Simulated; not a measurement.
Level of theory: DFT PBE, scalar-relativistic, plane waves, PAW. Cutoff 420 eV, Γ-centred meshes of about 0.25 Å⁻¹ or finer for metals and 0.3 Å⁻¹ for insulators (2π included), Gaussian smearing. Collinear spin where magnetic atoms keep a moment.

All energies are static (0 K, no zero-point motion).

Two forms of Zr₂MnN₂ were relaxed alike.

A. (ferromagnetic moments up to 4.2 μB)

Space group P-3m1 (No. 164). a = 3.572 Å, b = 3.572 Å, c = 7.778 Å, α = 90.00°, β = 90.00°, γ = 120.00°
```tsv
atom	site	symmetry	x	y	z
Zr	2d	3m.	0.3333	0.6667	0.3306
Mn	1a	-3m.	0.0000	0.0000	0.0000
N	2d	3m.	0.3333	0.6667	0.6198
```

B. (ferromagnetic moments up to 4.3 μB)

Space group I4/mmm (No. 139). a = 3.883 Å, b = 3.883 Å, c = 10.542 Å, α = 90.00°, β = 90.00°, γ = 90.00°
| atom | site | symmetry | x | y | z |
| --- | --- | --- | --- | --- | --- |
| Zr | 4e | 4mm | 0.5000 | 0.5000 | 0.1635 |
| Mn | 2a | 4/mmm | 0.0000 | 0.0000 | 0.0000 |
| N | 4d | -4m2 | 0.5000 | 0.0000 | 0.2500 |

Question: Which form is favoured at zero pressure, and by what margin per atom?

Answer: B is lower, by 17 meV/atom. A has space group P-3m1 (No. 164), 17.2 Å³/atom and no gap on its mesh; B has space group I4/mmm (No. 139), 15.9 Å³/atom and no gap. Counting N atoms around Mn and Zr (those within 1.25 times the shortest such distance or 1.15 times the sum of covalent radii, 1.27 where that leaves under three; the shortest distance is added where it exceeds 1.18 times the sum of covalent radii), A has Zr 4, Mn 6 from 3.6 Å and B has Zr 4, Mn 8 from 3.3 Å. The denser one is the lower, and pressure would at first widen the difference. Both come from trial cells of a structure search, whose lowest cell (I4/mmm, 16.1 Å³/atom) lies 137 meV/atom below the lower of the two.

For metals, differences of a few meV/atom aren't resolved. Another magnetic order may lie lower. Cells relaxed within their symmetry can be saddle points. Some candidate types were left out of the draw beforehand, so a known form may be missing.

Time and hardware: 3 of the runs behind this (PBE cell relaxation; inputs of 5 atoms) took 1.7 to 4.2 min of wall time each, on one thread of Intel Xeon Platinum 8375C (Ice Lake). Launch command: `dft run input.yaml --threads 1 --pin off --max-ram 2560MiB --backend cpu --events-out ev --progress --plain --runs-dir out`. The hosts were shared, so the times are rough. The program was a development build.
